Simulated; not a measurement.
input.yaml

```yaml
crystal:
  lattice:
    - [-3.0827127982, 3.4478505879, 1.3100374424]
    - [3.4478505879, -3.0827127982, 1.3100374424]
    - [2.3014670937, 2.3014670937, -0.6412869117]
  atoms:
    - { symbol: P, position: [0.956711942, 0.043288058, 1.0] }
    - { symbol: P, position: [0.793288058, 0.206711942, 0.5] }
hamiltonian:
  xc: r2scan
  pseudopotentials:
    kind: paw
    paw:
      P: "pseudopotentials/P.paw"
basis:
  ecutwfc: 500
  fft_grid_basis: typed
kpoints:
  mp_grid: { grid: [14, 14, 11], shift: [0, 0, 0] }
magnetization:
  spin_polarized: false
scf:
  occupations: { method: fermi_dirac, width: 0.1 }
  lower_state_search: "off"
output:
  stress: true
  write_density: true
  write_potential: true
  elf: true
  volumetric_format: npy
```

Output

```
Engine: dft, x86_64-unknown-linux-gnu
Pseudopotentials: kind: paw
Pseudopotential: P, paw, valence charge 5, recommended cutoff 500 eV (meta_gga) 
Functional definition: r2SCAN
  parameter k0 = 0.174
  parameter k1 = 0.065
  parameter a1 = 4.9479
  exchange = r2scan_x(k0 = k0, k1 = k1, a1 = a1)
  correlation = r2scan_c
Crystal: 2 atoms, lattice volume = 40.909 Å³
Basis set: ecut = 500 eV, 1029 PW (Γ), exchange–correlation on 144×144×100 points (64 copies of the dense FFT grid, shifted against one another)
Bands: 9, of which v1, the nominal top of the filled ones, is band 5 counted from 1 (4 counted from 0)
Symmetry: 4 space group operations
Space group: C2/c (ITA 15), of the structure as read, at distance tolerance 3.4e-5 Å
k-points: 582 of 2156
Non-local potential: P, projectors of the file, l = 0: 2, l = 1: 2, l = 2: 2
PAW form: soft (Blöchl's): semilocal exchange-correlation on the pseudo side does not see the compensation charge
PAW frozen core: P, regenerated for the run's functional (the file was generated under x = pbe(κ = 0.804, μ = 0.2195149727645171), c = pbe(β = 0.06672455060314922))
PAW one-centre angular grid: P, 302 points (default); XC on 160 Gauss nodes
Initial density: superposition of atomic densities (neutral atoms: chi_scale 0, normalization atom), corrected by the library's trained network
Initial wavefunctions: pseudopotential atomic-orbital guess
Functional: x = r2scan, c = r2scan; τ floored in thin density (d = 2e-4 eV/Å³)
SCF iter   1: F=-1517.872045 eV  HF=-1517.856361 eV  |F-HF|=1.57e-2  |Δ(HF+E_count)|=         —  Δρ=3.99e-3  dr2=3.79e-3  dr2_τ=1.17e-2  ethr=1.77e-3  ⟨swp⟩=6.3  Hψ=44826  notcnv=0
SCF iter   2: F=-1517.872864 eV  HF=-1517.872487 eV  |F-HF|=3.77e-4  |Δ(HF+E_count)|=   1.61e-2  Δρ=2.67e-3  dr2=1.74e-3  dr2_τ=5.36e-5  ethr=3.79e-5  ⟨swp⟩=2.2  Hψ=15179  notcnv=0  defer=11
SCF iter   3: F=-1517.872899 eV  HF=-1517.872943 eV  |F-HF|=4.43e-5  |Δ(HF+E_count)|=   4.56e-4  Δρ=5.53e-4  dr2=1.68e-4  dr2_τ=9.00e-6  ethr=1.74e-5  ⟨swp⟩=2.3  Hψ=8265  notcnv=0  defer=11
SCF iter   4: F=-1517.872948 eV  HF=-1517.872942 eV  |F-HF|=5.86e-6  |Δ(HF+E_count)|=   1.24e-6  Δρ=2.24e-4  dr2=1.42e-5  dr2_τ=2.32e-6  ethr=1.68e-6  ⟨swp⟩=2.1  Hψ=7195  notcnv=0  defer=11
SCF iter   5: F=-1517.872950 eV  HF=-1517.872949 eV  |F-HF|=1.31e-6  |Δ(HF+E_count)|=   6.67e-6  Δρ=7.95e-5  dr2=1.98e-6  dr2_τ=4.99e-7  ethr=1.42e-7  ⟨swp⟩=2.8  Hψ=8453  notcnv=0  defer=11
SCF iter   6: F=-1517.872951 eV  HF=-1517.872951 eV  |F-HF|=5.83e-9  |Δ(HF+E_count)|=   1.90e-6  Δρ=9.34e-6  dr2=4.47e-8  dr2_τ=1.49e-9  ethr=1.00e-9  ⟨swp⟩=13.1  Hψ=55732  notcnv=0
SCF 1 converged in 6 iterations: F = -1517.872951 eV  dr2 = 4.47e-8
SCF converged after 6 iterations
Free energy (F): -1517.872951 eV
Harris-Foulkes:  -1517.872951 eV  (|F-HF|=5.83e-9)
Internal energy: -1517.855402 eV  (E = F + TS)
E sigma→0 (E₀):  -1517.864176 eV
Entropy (-TS):   -0.017549 eV (-8.774 meV/atom)
Fermi energy:    6.349027 eV
--- Per-component energies (eV) ---
  E_band       = -0.540649
  E_kinetic    = 137.107536
  E_local      = -148.455096  (includes V_loc(G=0)·N_el)
  E_nonlocal   = 66.514280
  E_hartree    = 41.071103
  E_xc         = -115.122461
  E_vxc        = -128.275507  (∫ρ·V_xc dr)
  E_paw        = -1151.436287  (= ΣΔE_a)
  E_vpaw       = -15.647409  (= ΣTr[D̂ρ^β])
  E_aug_tail   = 0.000001  (compensation charges beyond the density's cutoff)
  E_vtau       = 6.075212  (kinetic-family band-sum trace: ∫τ·v_τ [+ j·A + Jᵃ·Aᵃ] dr)
  E_ewald      = -347.352794
  E_core_change = -0.181684  (= ΣΔE_core)
  E_smearing   = -0.017549  (= −TS)
  E_closure    = 0.000000  (closes the sum)
  Σ components = -1517.872951   (vs F -1517.872951, Δ=0.00e0)
--- Stress (GPa, compression-positive) ---
       -2.380564      -0.960895      -0.076545
       -0.960895      -2.380564      -0.076545
       -0.076545      -0.076545      -3.863393
  P = ⅓ Tr σ = -2.8748 GPa (-28.748 kbar)
--- Band table (eV; the first three rows and the last of 582) ---
  k-point 0: bands = ["-9.3576", "-2.2288", "2.1205", "2.6880", "7.2760", "9.6531", "10.2743", "13.1883", "13.8553"]
  k-point 1: bands = ["-9.2520", "-2.3036", "2.0952", "2.1861", "8.1765", "9.6236", "9.7369", "13.4562", "13.6630"]
  k-point 2: bands = ["-8.9363", "-2.6495", "1.2195", "2.3605", "8.4130", "9.9016", "9.9853", "12.0937", "13.6803"]
  k-point 581: bands = ["-6.6101", "-5.6023", "0.2725", "1.1398", "10.2920", "11.0776", "11.4775", "12.2157", "14.1050"]
```

Command:

```sh
dft run input.yaml --threads 1 --pin off --max-ram 3584MiB --backend cpu --events-out ev --progress --plain --runs-dir out
```

On 1 thread of Intel(R) Xeon(R) Platinum 8259CL CPU @ 2.50GHz (Skylake/Cascade Lake) (shared host) this took about 73 s of wall time and 72 s of CPU time.
